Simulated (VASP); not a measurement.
# KI: G0W0 on PBE, by tags set and frequency points

KI, Fm-3m (no. 225), 2 atoms in the cell. PBE, GW; PAW potentials I_GW, K_sv_GW (PBE set).

| Tags set | Frequency points | Quasiparticle gap on the mesh (eV) | Gap of the starting point on the mesh (eV) | Quasiparticle gap at the zone centre (eV) | Starting gap at the zone centre (eV) | Correction of the gap between the band edges on the mesh (eV) | Time (s) |
|---|---|---|---|---|---|---|---|
| NOMEGA = 48, OMEGAMAX left out | 48 | 6.07 | 3.96 | 6.07 | 3.96 | 2.12 | 18 |
| NOMEGA = 48, OMEGAMAX = 30 | 48 | 6.09 | 3.96 | 6.09 | 3.96 | 2.14 | 18 |
| NOMEGA = 96, OMEGAMAX left out | 96 | 6.07 | 3.96 | 6.07 | 3.96 | 2.11 | 19 |
| NOMEGA = 96, OMEGAMAX = 30 | 96 | 6.06 | 3.96 | 6.06 | 3.96 | 2.11 | 19 |
| NOMEGA = 96, OMEGAMAX = 20 | 96 | 6.07 | 3.96 | 6.07 | 3.96 | 2.12 | 19 |
| NOMEGA = 96, OMEGAMAX = 60 | 96 | 6.09 | 3.96 | 6.09 | 3.96 | 2.13 | 20 |
| NOMEGA = 200, OMEGAMAX left out | 200 | 6.07 | 3.96 | 6.07 | 3.96 | 2.12 | 21 |
| NOMEGA = 200, OMEGAMAX = 30 | 200 | 6.07 | 3.96 | 6.07 | 3.96 | 2.12 | 21 |

Limits: spin-orbit coupling is left out, which can change the gap by several tenths of an eV or more with I; the gaps are those between levels on the mesh, so a band edge that lies off it isn't seen; an odd mesh misses the points of the zone boundary, where band edges often lie.

## Input of the first row

INCAR.step1:
```
SYSTEM = KI
ALGO     = Normal         ! electronic algorithm
EDIFF    = 1E-8           ! SCF threshold, eV
ENCUT    = 300            ! plane-wave cutoff, eV
GGA      = PE             ! functional
ISMEAR   = 0              ! smearing method
KPAR     = 4            
LASPH    = .TRUE.         ! aspherical terms in the spheres
LCHARG   = .FALSE.        ! write CHGCAR
LREAL    = .FALSE.        ! projectors in reciprocal space
LWAVE    = .TRUE.         ! write WAVECAR
NELM     = 150            ! most SCF steps
PREC     = Accurate       ! precision mode
SIGMA    = 0.05           ! smearing width, eV
```

INCAR.step2, as INCAR.step1 but for:
```
- ALGO = Normal
- NELM = 150
+ ALGO = Exact
+ ISTART = 1
+ LOPTICS = .TRUE.
+ NBANDS = 208
+ NELM = 1
```

INCAR.step3, as INCAR.step2 but for:
```
- ALGO = Exact
- EDIFF = 1E-8
- LOPTICS = .TRUE.
- LWAVE = .TRUE.
- NELM = 1
+ ALGO = EVGW0
+ ENCUTGW = 100
+ LWAVE = .FALSE.
+ NBANDSGW = 12
+ NELMGW = 1
+ NOMEGA = 48
+ PRECFOCK = Fast
```

KPOINTS:
```
k-points
0
Gamma
  3 3 3
```

POSCAR:
```
KI
1.0
    0.0000000000      3.5327750000      3.5327750000
    3.5327750000      0.0000000000      3.5327750000
    3.5327750000      3.5327750000      0.0000000000
I K
1 1
Direct
    0.5000000000      0.5000000000      0.5000000000
    0.0000000000      0.0000000000      0.0000000000
```

Commands (each step's output is kept before the next begins):
```
cat potpaw_PBE.64/I_GW/POTCAR potpaw_PBE.64/K_sv_GW/POTCAR > POTCAR
cp INCAR.step1 INCAR
mpirun -np 4 vasp_std > vasp.out
cp INCAR.step2 INCAR
mpirun -np 4 vasp_std > vasp.out
cp INCAR.step3 INCAR
mpirun -np 4 vasp_std > vasp.out
```

Changes of the last row against the first:
```
(step 3)
- NOMEGA = 48
+ NOMEGA = 200
+ OMEGAMAX = 30
```

VASP 6.6.1 took 18 s on 4 cores (AMD EPYC 9R45 (Zen 5)), a shared host.
